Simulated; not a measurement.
**In started on a Si site next to In started on a Si site in α-quartz SiO2, 72 atoms, charge −2**

All numbers come from an electronic-structure code (PAW, plane waves, no spin–orbit coupling) at the single k point (¼, ¼, ¼) without its symmetry partners. The atoms were relaxed with PBEsol in a fixed cell; other functionals are single points on those atoms unless said otherwise. The valence top and gap of the host come from its small cell on a dense mesh, with the band extrema sought between the mesh points, lined up by the mean potential, PBEsol gap 5.72 eV, HSE06 gap 7.67 eV. The charge correction uses an assumed dielectric constant of 4.5.

Relaxed structure:

```yaml
crystal:
  lattice:
    - [9.90164, 0.00000, 0.00000]
    - [-4.95082, 8.57507, 0.00000]
    - [0.00000, 0.00000, 10.88588]
  atoms:
    - { symbol: Si, position: [0.23365, 0.00351, 0.17245] }
    - { symbol: Si, position: [0.23002, 0.49968, 0.16595] }
    - { symbol: Si, position: [0.24064, 0.54016, 0.66189] }
    - { symbol: Si, position: [0.73408, 0.99498, 0.16618] }
    - { symbol: Si, position: [0.74710, 0.99882, 0.67079] }
    - { symbol: Si, position: [0.74264, 0.49147, 0.16224] }
    - { symbol: Si, position: [0.71981, 0.46794, 0.66556] }
    - { symbol: Si, position: [0.00778, 0.23124, 0.32339] }
    - { symbol: Si, position: [0.02538, 0.25360, 0.81895] }
    - { symbol: Si, position: [0.99899, 0.73377, 0.33489] }
    - { symbol: Si, position: [0.97031, 0.70189, 0.83214] }
    - { symbol: Si, position: [0.51765, 0.22942, 0.33244] }
    - { symbol: Si, position: [0.49753, 0.22073, 0.84238] }
    - { symbol: Si, position: [0.49218, 0.73727, 0.33851] }
    - { symbol: Si, position: [0.49842, 0.74420, 0.84166] }
    - { symbol: Si, position: [0.28046, 0.27569, 0.00150] }
    - { symbol: Si, position: [0.25292, 0.76286, 0.99709] }
    - { symbol: Si, position: [0.26845, 0.79382, 0.49804] }
    - { symbol: Si, position: [0.78335, 0.26887, 0.99400] }
    - { symbol: Si, position: [0.77615, 0.25435, 0.49281] }
    - { symbol: Si, position: [0.75333, 0.74849, 0.00653] }
    - { symbol: Si, position: [0.75106, 0.74208, 0.50632] }
    - { symbol: In, position: [0.20283, 0.00577, 0.68067] }
    - { symbol: In, position: [0.28781, 0.29810, 0.50413] }
    - { symbol: O, position: [0.21250, 0.13640, 0.10279] }
    - { symbol: O, position: [0.16873, 0.18476, 0.65351] }
    - { symbol: O, position: [0.19708, 0.62624, 0.09970] }
    - { symbol: O, position: [0.21486, 0.68591, 0.62333] }
    - { symbol: O, position: [0.71853, 0.13180, 0.09804] }
    - { symbol: O, position: [0.71396, 0.12072, 0.59769] }
    - { symbol: O, position: [0.69373, 0.61562, 0.11218] }
    - { symbol: O, position: [0.68973, 0.60133, 0.60579] }
    - { symbol: O, position: [0.37090, 0.07260, 0.27446] }
    - { symbol: O, position: [0.35929, 0.04858, 0.81676] }
    - { symbol: O, position: [0.35418, 0.57849, 0.27750] }
    - { symbol: O, position: [0.36298, 0.59025, 0.77715] }
    - { symbol: O, position: [0.86134, 0.06855, 0.27418] }
    - { symbol: O, position: [0.88601, 0.08699, 0.76912] }
    - { symbol: O, position: [0.87360, 0.57282, 0.26835] }
    - { symbol: O, position: [0.83493, 0.52882, 0.78582] }
    - { symbol: O, position: [0.48620, 0.31566, 0.44211] }
    - { symbol: O, position: [0.44658, 0.30892, 0.94559] }
    - { symbol: O, position: [0.42840, 0.81104, 0.43943] }
    - { symbol: O, position: [0.42299, 0.80258, 0.94621] }
    - { symbol: O, position: [0.94379, 0.28992, 0.43945] }
    - { symbol: O, position: [0.94362, 0.29920, 0.93196] }
    - { symbol: O, position: [0.91100, 0.77379, 0.44156] }
    - { symbol: O, position: [0.90886, 0.76259, 0.94787] }
    - { symbol: O, position: [0.14702, 0.20245, 0.35617] }
    - { symbol: O, position: [0.15422, 0.22867, 0.89224] }
    - { symbol: O, position: [0.13232, 0.70446, 0.39287] }
    - { symbol: O, position: [0.12292, 0.70019, 0.88850] }
    - { symbol: O, position: [0.65360, 0.19272, 0.37877] }
    - { symbol: O, position: [0.64780, 0.21258, 0.89209] }
    - { symbol: O, position: [0.62090, 0.70170, 0.39968] }
    - { symbol: O, position: [0.61924, 0.69841, 0.90311] }
    - { symbol: O, position: [0.06187, 0.36409, 0.21523] }
    - { symbol: O, position: [0.08066, 0.39587, 0.72070] }
    - { symbol: O, position: [0.07034, 0.87560, 0.23567] }
    - { symbol: O, position: [0.00186, 0.81096, 0.71659] }
    - { symbol: O, position: [0.58612, 0.34501, 0.21348] }
    - { symbol: O, position: [0.55373, 0.32918, 0.71727] }
    - { symbol: O, position: [0.57096, 0.86293, 0.22595] }
    - { symbol: O, position: [0.58813, 0.88209, 0.74273] }
    - { symbol: O, position: [0.30693, 0.43382, 0.06789] }
    - { symbol: O, position: [0.31141, 0.50794, 0.54160] }
    - { symbol: O, position: [0.27698, 0.91674, 0.06649] }
    - { symbol: O, position: [0.29404, 0.96250, 0.52776] }
    - { symbol: O, position: [0.81488, 0.43202, 0.05544] }
    - { symbol: O, position: [0.79541, 0.41016, 0.55923] }
    - { symbol: O, position: [0.79244, 0.91408, 0.06518] }
    - { symbol: O, position: [0.78878, 0.90230, 0.57357] }
```

Chemical potentials μ are those of reference phases of the elements at zero temperature by the same functional (the usual solids, diamond for C, grey Sn, and the molecules H2, N2, O2, F2, Cl2, Br2 and S8).

```
functional  E(defect) − E(host) − Σ nμ + q·E_VBM (eV)  monopole (eV)  alignment (eV)  formation energy at E_F = VBM (eV)  moment (μB)             wall time, shared host
    PBEsol                                      16.83           1.86           -0.75                               17.94  0 (no spin)  20 s on NVIDIA GB300 (relaxation)
```

Estimate the formation energy and moment that HSE06 gives on these atoms.

20.96 eV at E_F = VBM (19.84 eV before the monopole term 1.86 eV and the alignment -0.74 eV), moment 0 (no spin).

HSE06 one-electron levels near the gap (the ten most localised at most), from the host's valence top, not corrected for the charge's images:

```
level (eV)  spin  filling  atoms sharing it  element of the atom with most weight
      0.08  both     2.00              12.0                                     O
      0.14  both     2.00              11.3                                     O
      0.21  both     2.00               8.4                                     O
      0.33  both     2.00               4.3                                     O
      0.37  both     2.00               9.2                                     O
      0.45  both     2.00               9.6                                     O
      0.51  both     2.00               6.8                                     O
      0.85  both     2.00               4.8                                     O
      1.00  both     2.00               4.4                                     O
      1.40  both     2.00               1.5                                     O
```

All elements are taken at their own reference at once; growth conditions shift these energies, within the limits that competing phases set.

One k point and a cell of this size can leave errors of several tenths of an eV in such numbers.
